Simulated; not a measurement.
Start of a relaxation of PrZn:

```cif
data_structure
_symmetry_space_group_name_H-M 'P 1'
_symmetry_Int_Tables_number 1
_cell_length_a 3.7731
_cell_length_b 3.7731
_cell_length_c 3.7731
_cell_angle_alpha 60.000
_cell_angle_beta 60.000
_cell_angle_gamma 60.000
_cell_volume 37.98
loop_
_atom_site_label
_atom_site_type_symbol
_atom_site_fract_x
_atom_site_fract_y
_atom_site_fract_z
_atom_site_occupancy
Pr1 Pr 0.00000 0.00000 0.00000 1
Zn1 Zn 0.50000 0.50000 0.50000 1
```

All numbers below come from DFT PBE, scalar-relativistic, plane waves, PAW, and for the lanthanide a 4f-in-core norm-conserving potential. Cutoff 660 eV, Gaussian smearing, Γ-centred meshes. Cell and atoms relax first on a coarse mesh and then on a finer one. In between, the cell is made exact in the group found at 0.06 Å. In metals the finer mesh still leaves noise of several meV/atom or more. The steps can't lower the symmetry of their start. No spin polarisation.

A guess keeps its type if space group and coordination stay and the shape of the cell changes little (axis ratios within about 15 %, angles within 6°); the volume may change.

**Question.** Will the relaxed cell still be of the starting type?

**Answer.** It keeps its type: symmetry leaves only the cell edge free. The symmetry stays Fm-3m (No. 225). The end has the rock salt type. The volume per atom grows by 56.7 %, from 19.0 to 29.8 Å³. The shortest distance goes from 2.67 Å (Pr–Zn) to 3.10 Å (Pr–Zn). Counting neighbours within 15 % of an atom's shortest distance, the start has Pr 6, Zn 6 and the end Pr 6, Zn 6.

Energies over the elements count from the elements' standard structures at the same level, with no fitted energy shifts.

**Question.** At what energy does it end?

**Answer.** −0.01 eV/atom. The formation energy is too near zero to say whether this cell lies below the elements.

The last run used a 16×16×16 mesh for its 2-atom cell and Gaussian smearing of 0.10 eV. The k mesh leaves some 4 meV/atom of noise in the energy of each metallic cell. Symmetry constrained the relaxation, so the result can be a saddle point. Another cell of PrZn relaxed alike, in Pm-3m, lies 0.31 eV/atom lower, so this cell isn't the stable form at this level.

The lanthanide is trivalent by construction, without f bands, f moments or other valences. The reference runs of the other elements, and any phases without the lanthanide, used 420 eV, which shifts energies against them by under 10 meV/atom. The lanthanide's reference is the lowest of its hcp, dhcp and fcc cells.

Wall times with 2 atoms in the input, where recorded: PBE single point, 1.4 s; PBE cell relaxation (3 runs), 12 to 41 s each. They ran on one thread of Arm Neoverse V2. Launch command: `dft run input.yaml --threads 1 --pin off --max-ram 2560MiB --backend cpu --events-out ev --progress --plain --runs-dir out`. This isn't a like-for-like benchmark. The hosts were shared, and the program was a development build.
